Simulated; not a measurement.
## Relaxing Zr₂AlC

All numbers below come from DFT PBE, scalar-relativistic, plane waves, PAW. Cutoff 420 eV, Γ-centred k mesh, Gaussian smearing, no spin polarisation in the final step.

Zr₂AlC was placed on the layered alpha-NaFeO2 structure type (R-3m, No. 166), with Al in place of Na, C in place of Fe, Zr in place of O, at a guessed volume.

```xyz
4
Lattice="1.7819 1.0288 6.2704 -1.7819 1.0288 6.2704 0.0000 -2.0576 6.2704" Properties=species:S:1:pos:R:3 pbc="T T T"
Zr    0.0000    0.0000    4.1761
Zr    0.0000    0.0000   14.6351
Al    0.0000    0.0000    0.0000
C     0.0000    0.0000    9.4056
```

Cell and atoms relax at zero pressure; the relaxation can't lower the symmetry of the start. After a coarse first stage the cell is made exact in the group found at 0.06 Å.

The zero of energy is the elements' standard structures at the same level; no fitted shifts are applied.

Q: Describe the relaxed structure.

A: It keeps R-3m (No. 166). The result has the layered alpha-NaFeO2 structure. Conventional cell: a = 3.318 Å, c = 21.842 Å. Around Zr lie 3 C at 2.30 Å; Al is coordinated by 6 Zr at 3.05 Å and 6 Al at 3.32 Å; C is coordinated by 6 Zr at 2.30 Å.

```xyz
4
Lattice="1.6591 0.9579 7.2807 -1.6591 0.9579 7.2807 0.0000 -1.9158 7.2807" Properties=species:S:1:pos:R:3 pbc="T T T"
Zr    0.0000    0.0000    4.9075
Zr    0.0000    0.0000   16.9345
Al    0.0000    0.0000    0.0000
C     0.0000    0.0000   10.9210
```

Q: What are its volume, energy, density and gap?

A: The volume per atom is 17.36 Å³ and the density is 5.30 g/cm³. The energy over the elements is -0.65 eV/atom. The gap on the 18×18×18 mesh is 0 eV (a metal).

The final run used a 18×18×18 mesh on its 4-atom cell and 0.10 eV smearing. The k mesh leaves about 4 meV/atom of noise in metals. A structure relaxed within its symmetry needn't be a true minimum.

Cost: 3 runs of about 4.7 core-minutes in all, on Arm Neoverse V1 (shared hosts).